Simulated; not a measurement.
input.yaml

```yaml
crystal:
  lattice:
    - [3.8089861133, 0.0, 0.0]
    - [-1.9044930567, 3.2986787367, 0.0]
    - [0.0, 0.0, 12.4710815328]
  atoms:
    - { symbol: Pr, position: [0.0, 1.0, 1.0], spin: 2.516 }
    - { symbol: Pr, position: [0.0, 1.0, 0.5], spin: 2.516 }
    - { symbol: Pr, position: [0.3333333333, 0.6666666667, 0.75], spin: 2.5 }
    - { symbol: Pr, position: [0.6666666667, 0.3333333333, 0.25], spin: 2.5 }
hamiltonian:
  xc: rpbe
  pseudopotentials:
    kind: paw
    paw:
      Pr: "pseudopotentials/Pr.paw"
basis:
  ecutwfc: 420
  fft_grid_basis: typed
kpoints:
  mp_grid: { grid: [13, 13, 4], shift: [0, 0, 0] }
magnetization:
  spin_polarized: true
scf:
  occupations: { method: fermi_dirac, width: 0.05 }
output:
  stress: true
```

Terminal output

```
band count auto-derived: 59 (N_el = 52.0; filled up to band 26; 38 by the electrons, moments and atoms)
Engine: dft, x86_64-unknown-linux-gnu
Pseudopotentials: kind: paw
Pseudopotential: Pr, paw, valence charge 13, recommended cutoff 420 eV (normal) 
Functional definition: RPBE
  parameter kappa = 0.804
  parameter beta = 0.06672455060314922
  exchange = rpbe_x(kappa = kappa, mu = beta*pi^2/3)
  correlation = pbe_c(beta = beta)
Crystal: 4 atoms, lattice volume = 156.694 Å³
Basis set: ecut = 420 eV, 3041 PW (Γ)
Bands: 59, of which v1, the nominal top of the filled ones, is band 26 counted from 1 (25 counted from 0)
Symmetry: 24 space group operations
Space group: P63/mmc (ITA 194), of the structure as read, at distance tolerance 5.4e-5 Å
Magnetic group: BNS 194.263 (UNI 1493), of the structure as read, at distance tolerance 5.4e-5 Å
k-points: 63 of 676
Non-local potential: Pr, projectors of the file, l = 0: 3, l = 1: 2, l = 2: 2, l = 3: 3
PAW form: soft (Blöchl's): semilocal exchange-correlation on the pseudo side does not see the compensation charge
PAW frozen core: Pr, regenerated for the run's functional, and the local potential with it (the file was generated under x = pbe(κ = 0.804, μ = 0.2195149727645171), c = pbe(β = 0.06672455060314922))
PAW one-centre angular grid: Pr, 590 points (default); XC on 64 Gauss nodes
Initial density: superposition of atomic densities (chi_scale 0.1, normalization cell)
Starting moments: Σ|m| = 10.032 μB on 4 of 4 sites
Initial wavefunctions: pseudopotential atomic-orbital guess
Functional: x = rpbe, c = pbe(β = 0.06672455060314922)
iter 1 solved again at ethr=2.35e-4 eV; its pass at ethr=3.10e-3 eV (dr2=1.22e-1 eV) is discarded
SCF iter   1: F=—  HF=-27774.919977 eV  |F-HF|=—  |Δ(HF+E_count)|=         —  Δρ=3.32e-2 (↑3.10e-2 ↓3.32e-2)  dr2=1.25e-1  dr2_m=1.45e0  M=10.123 μB ∫|m|=10.123 μB  β_m=0.30  ethr=2.35e-4  ⟨swp⟩=1.5  Hψ=32662  notcnv=0
Mixer restart at iter 1: flushing history
spin=Collinear: Kerker preconditioning applied to the charge; magnetization (m = ρ↑ − ρ↓) channel mixes plain (no charge-response kernel on spin).
SCF iter   2: F=—  HF=-27775.655653 eV  |F-HF|=—  |Δ(HF+E_count)|=   7.36e-1  Δρ=2.42e-2 (↑2.42e-2 ↓2.37e-2)  dr2=3.39e-2  dr2_m=8.15e-1  M=10.307 μB ∫|m|=10.307 μB  β_m=0.65  ethr=2.35e-4  ⟨swp⟩=2.0  Hψ=13414  notcnv=0
...
Free energy (F): -27777.759214 eV
Harris-Foulkes:  -27777.759214 eV  (|F-HF|=1.63e-8)
Internal energy: -27777.570784 eV  (E = F + TS)
E sigma→0 (E₀):  -27777.664999 eV
Entropy (-TS):   -0.188431 eV (-47.108 meV/atom)
Fermi energy:    10.506973 eV
--- Per-component energies (eV) ---
  E_band       = -173.637869
  E_kinetic    = 1345.298338
  E_local      = -2694.359815  (includes V_loc(G=0)·N_el)
  E_nonlocal   = 285.697211
  E_hartree    = 937.286755
  E_xc         = -880.395103
  E_vxc        = -960.883134  (∫ρ·V_xc dr)
  E_paw        = -22631.688301  (= ΣΔE_a)
  E_vpaw       = -23.963255  (= ΣTr[D̂ρ^β])
  E_aug_tail   = -0.000000  (compensation charges beyond the density's cutoff)
  E_ewald      = -4139.058413
  E_core_change = -0.351456  (= ΣΔE_core)
  E_smearing   = -0.188431  (= −TS)
  E_closure    = 0.000000  (closes the sum)
  Σ components = -27777.759214   (vs F -27777.759214, Δ=0.00e0)
--- Stress (GPa, compression-positive) ---
       -0.780546      -0.219892       0.000000
       -0.219892      -0.526637       0.000000
        0.000000       0.000000      -0.859469
  P = ⅓ Tr σ = -0.7222 GPa (-7.222 kbar)
--- Band table (eV; the first three rows and the last of 294) ---
  k-point 0 ↑: bands = ["-25.6353", "-25.5892", "-25.5834", "-25.5365", "-8.1028", "-7.6816", "-7.6805", "-7.3328", "-7.3129", "-7.2874", "-7.2625", "-7.2603", "-7.2560", "-7.2161", "-7.2143", "-7.1986", "6.6646", "7.9450", "7.9599", "8.5648", "10.0070", "10.0618", "10.0961", "10.1671", "10.2107", "10.2730", "10.3141", "10.3275", "10.3559", "10.3646", "10.3856", "10.4453", "10.9746", "11.0215", "11.0402", "11.0576", "11.0715", "11.0780", "11.1207", "11.1607", "11.1645", "11.2548", "11.2813", "11.2867", "11.3787", "11.3931", "11.4090", "11.4161", "11.4381", "11.4972", "11.7906", "11.8036", "11.8494", "11.8549", "11.9048", "12.1999", "12.2888", "12.3054", "12.4087"]
  k-point 1 ↑: bands = ["-25.6317", "-25.6053", "-25.5671", "-25.5403", "-8.0719", "-7.8467", "-7.5096", "-7.3287", "-7.3085", "-7.3000", "-7.2812", "-7.2549", "-7.2497", "-7.2314", "-7.2204", "-7.2030", "6.7669", "7.4849", "8.3209", "8.5573", "10.0244", "10.0570", "10.1301", "10.1865", "10.2017", "10.2743", "10.3126", "10.3305", "10.3416", "10.3531", "10.4002", "10.4387", "10.9895", "11.0208", "11.0393", "11.0501", "11.0770", "11.0953", "11.1109", "11.1761", "11.1792", "11.2304", "11.2644", "11.2798", "11.3783", "11.3853", "11.4174", "11.4315", "11.4576", "11.5549", "11.8411", "11.8484", "11.8609", "11.9172", "11.9211", "12.0362", "12.2158", "12.2356", "12.3280"]
  k-point 2 ↑: bands = ["-25.6211", "-25.6211", "-25.5511", "-25.5511", "-7.9829", "-7.9829", "-7.3598", "-7.3598", "-7.3169", "-7.3169", "-7.2955", "-7.2955", "-7.2325", "-7.2325", "-7.2153", "-7.2153", "7.0575", "7.0575", "8.5042", "8.5042", "10.0443", "10.0443", "10.1773", "10.1773", "10.2503", "10.2503", "10.3146", "10.3146", "10.3394", "10.3394", "10.4217", "10.4217", "11.0131", "11.0131", "11.0402", "11.0402", "11.0920", "11.0920", "11.1514", "11.1514", "11.2174", "11.2174", "11.2372", "11.2372", "11.3790", "11.3790", "11.4223", "11.4223", "11.6743", "11.6743", "11.7159", "11.7159", "11.9684", "11.9684", "11.9768", "11.9768", "12.1727", "12.1727", "12.1891"]
  k-point 146 ↓: bands = ["-24.3891", "-24.3891", "-24.3663", "-24.3663", "-7.1215", "-7.1215", "-7.0689", "-7.0689", "-6.6676", "-6.6676", "-6.5980", "-6.5980", "-6.5288", "-6.5288", "-6.4483", "-6.4483", "9.5317", "9.5317", "9.7226", "9.7226", "10.2556", "10.2556", "11.5782", "11.5782", "11.6322", "11.6322", "11.9633", "11.9633", "12.0161", "12.0161", "12.0369", "12.0369", "12.0539", "12.0539", "12.0731", "12.0731", "12.1155", "12.1155", "12.1449", "12.1449", "12.4735", "12.4735", "12.6015", "12.6015", "12.7125", "12.7125", "12.7395", "12.7395", "12.7809", "12.7809", "12.8008", "12.8008", "12.8879", "12.8879", "13.1601", "13.1601", "13.5049", "13.5049", "15.3681"]
Error: SIGTERM received: cancelled ahead of the end of the searches for a lower state and the checks behind the self-consistent cycle: the result that stood is reported, with what was made of it, and may lie above the state on which the run would have ended. A resume of goes on from the state saved last, or from a result that was left at `state.next`, and makes the searches and checks that nothing else bars: give the resume the same folder of runs
Name the folder of runs with --runs-dir
```

The run was cut off at its time limit.

With an open f shell the SCF can settle in more than one state.

The RPBE equation of state behind this (4 atoms in its input) was stopped at its time limit after 14 min of wall time on 4 threads (processor not recorded). The program was a development build.
